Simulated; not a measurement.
Computed with DFT PBE, scalar-relativistic, plane waves, PAW. All cells share a 420 eV cutoff and Γ-centred k meshes spaced at most about 0.3 Å⁻¹ (2π included). No spin polarisation in the final relaxations.

Temperature and zero-point effects are left out. All come from trial cells, and lower structures may exist.

Question: Which of these relaxed structures of LiBH4 is the lowest in energy?
1.

```xyz
12
Lattice="2.0805 -3.7116 0.0000 2.0805 3.7116 0.0000 -1.0732 0.0000 6.6097" Properties=species:S:1:pos:R:3 pbc="T T T"
Li    1.7512    1.0535    0.4777
Li    1.2146   -1.0535    3.7825
B     1.1023   -1.2446    6.2754
B     1.6389    1.2446    2.9706
H     0.3074   -0.5123    5.7042
H     2.7018   -0.6900    0.6234
H     1.6243   -2.2649    0.0549
H     2.5420    1.5730    2.2044
H     2.0054   -1.5730    5.5092
H     1.0878    2.2649    3.3597
H     0.8440    0.5123    2.3993
H     2.1652    0.6900    3.9282
```

2.

```xyz
12
Lattice="4.9289 0.0000 0.0000 -2.4644 4.2685 0.0000 0.0000 0.0000 7.8786" Properties=species:S:1:pos:R:3 pbc="T T T"
Li    0.0000    2.8457    7.3413
Li    2.4644    1.4228    3.4020
B     2.4644    1.4228    0.3962
B     0.0000    2.8457    4.3355
H     3.4561    1.9954    7.8626
H     1.4728    1.9954    7.8626
H     2.4644    0.2778    7.8626
H     0.0000    2.8457    5.5521
H     2.4644    1.4228    1.6128
H     0.0000    3.9908    3.9233
H     0.9917    2.2731    3.9233
H    -0.9917    2.2731    3.9233
```

Answer: 1. It has space group Cc (No. 9); the next, 2, with space group P6_3mc (No. 186), lies 80 meV/atom higher. Counting H atoms around B and Li (those within 1.25 times the shortest such distance or 1.15 times the sum of covalent radii), the lowest has Li 8, B 4 and the next has Li 4, B 4.

With hydrogen, zero-point motion can shift such differences by 10 meV/atom or more. Cells relaxed within their symmetry can be saddle points. The Cc cell of LiBH4 came from shaking the P6_3mc one. The part of the Crystallography Open Database at hand lists LiBH4 in space groups No. 40, 62, 186; sharing a group (P6_3mc) doesn't make a cell the listed structure. Some types were kept out of the candidates beforehand, so the set may lack a known form.

Of two of the runs behind this (PBE cell relaxation; inputs of 12 atoms), the shorter took 29 s of wall time and the longer 84 s, on one thread of Arm Neoverse V1. Launch command: `dft run input.yaml --threads 1 --pin off --max-ram 2560MiB --backend cpu --events-out ev --progress --plain --runs-dir out`. The hosts were shared, so the times are rough. The program was a development build.
